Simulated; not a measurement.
## Structure relaxation of TaSb2

Method: DFT PBE, scalar-relativistic, plane waves, PAW. Cutoff 420 eV, Γ-centred k mesh, Gaussian smearing, no spin polarisation in the final step.

TaSb2 was placed on the anatase structure type (I4_1/amd, No. 141), with Ta in place of Ti, Sb in place of O, at a guessed volume.

```yaml
crystal:
  lattice:
    - [-2.40545, 2.40545, 6.04637]
    - [2.40545, -2.40545, 6.04637]
    - [2.40545, 2.40545, -6.04637]
  atoms:
    - { symbol: Ta, position: [0.00000, 0.00000, 0.00000] }
    - { symbol: Ta, position: [0.75000, 0.25000, 0.50000] }
    - { symbol: Sb, position: [0.20660, 0.20660, 0.00000] }
    - { symbol: Sb, position: [0.95660, 0.45660, 0.50000] }
    - { symbol: Sb, position: [0.54340, 0.04340, 0.50000] }
    - { symbol: Sb, position: [0.79340, 0.79340, 0.00000] }
```

Cell and atoms relax at zero pressure; the relaxation can't lower the symmetry of the start. After a coarse first stage the cell is made exact in the group found at 0.06 Å.

The zero of energy is the elements' standard structures at the same level; no fitted shifts are applied.

Task: Describe the relaxed structure.

Result: It keeps I4_1/amd (No. 141), but not the shape of the type it started on. Conventional cell: a = 5.598 Å, c = 9.287 Å. Ta is coordinated by 6 Sb at 2.84–2.85 Å; Sb is coordinated by 3 Ta at 2.84–2.85 Å and 2 Sb at 3.08 Å.

Space group I4_1/amd:1 (No. 141). a = 5.598 Å, b = 5.598 Å, c = 9.287 Å, α = 90.00°, β = 90.00°, γ = 90.00°
| atom | site | symmetry | x | y | z |
| --- | --- | --- | --- | --- | --- |
| Ta | 4a | -4m2 | 0.0000 | 0.0000 | 0.0000 |
| Sb | 8e | 2mm. | 0.0000 | 0.0000 | 0.3053 |

Task: What are its volume, energy, density and gap?

Result: The volume per atom is 24.25 Å³, the density is 9.69 g/cm³ and the energy over the elements is 0.25 eV/atom. The gap on the 10×10×10 mesh is 0 eV (a metal).

The final run used a 10×10×10 mesh on its 6-atom cell and 0.10 eV smearing. The k mesh leaves about 4 meV/atom of noise in metals. Spin–orbit coupling is left out. Symmetry constrained the relaxation, so the result can be a saddle point. The steps took about 9 core-minutes in all.